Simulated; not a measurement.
The calculation used DFT PBE, scalar-relativistic, plane waves, PAW. Cutoff 420 eV, Γ-centred meshes of about 0.25 Å⁻¹ or finer for metals and 0.3 Å⁻¹ for insulators (2π included), Gaussian smearing. No spin polarisation.

Structures of Be2CdSe3, relaxed with PBE:

A. Space group I-4m2 (No. 119), tetragonal, a = 3.831 Å, c = 17.110 Å. Around Be lie 4 Se at 2.27–2.29 Å; around Cd lie 4 Se at 2.64 Å; Se on a site of symmetry -4m2 is surrounded by 4 Be at 2.29 Å; around Se on a site of symmetry 2mm lie 2 Be at 2.27 Å and 2 Cd at 2.64 Å.

B. Space group Imm2 (No. 44), orthorhombic, a = 3.829 Å, b = 11.623 Å, c = 5.587 Å. Be has 4 Se at 2.24–2.29 Å; around Cd lie 4 Se at 2.64–2.66 Å; Se on a site of symmetry mm2 has 2 Be at 2.24 Å and 2 Cd at 2.64 Å; Se on a site of symmetry m has 3 Be at 2.25–2.29 Å and 1 Cd at 2.66 Å.

C. Space group Cmc2_1 (No. 36), orthorhombic, a = 11.644 Å, b = 6.734 Å, c = 6.324 Å. Be has 4 Se at 2.25–2.27 Å; around Cd lie 4 Se at 2.66–2.67 Å; around Se on a site of symmetry 1 lie 3 Be at 2.25–2.27 Å and 1 Cd at 2.67 Å; Se on a site of symmetry m is surrounded by 2 Be at 2.25 Å and 2 Cd at 2.66–2.67 Å.

With PBE the energies per atom relative to A are: B −25 meV, C −40 meV.

Problem. Does r2SCAN, as single points on these cells at 500 eV, keep the order?

Solution. The order stays C < B < A.

| cell | group | coarse PBE screen (meV/atom, to 10) | PBE, fine mesh (meV/atom) | r2SCAN at the PBE cell (meV/atom) | r2SCAN pressure (GPa) | gap PBE (eV) | gap r2SCAN (eV) |
| --- | --- | --- | --- | --- | --- | --- | --- |
| A | I-4m2 | 0 | 0 | 0 | -1.1 | 1.89 | 2.42 |
| B | Imm2 | -30 | -25 | -26 | -1.1 | 2.00 | 2.52 |
| C | Cmc2_1 | -40 | -40 | -43 | -1.0 | 2.35 | 2.87 |

Energies count from A, gaps are read on the mesh, and pressure is positive in compression.

Kohn–Sham gaps at this level usually fall short of measured ones. With atoms moved at random, A and C came back. B had no clear such test and can be a saddle point.

Wall times with 6 to 12 atoms in the input, where recorded: r2SCAN single point (3 runs), 2 to 2.8 min each; PBE cell relaxation (3 runs), 3.8 to 8.3 min each. They ran on one thread of Arm Neoverse V1. Launch command: `dft run input.yaml --threads 1 --pin off --max-ram 2560MiB --backend cpu --events-out ev --progress --plain --runs-dir out`. The times give a sense of scale, and aren't a controlled comparison. The hosts were shared, and the program was a development build.
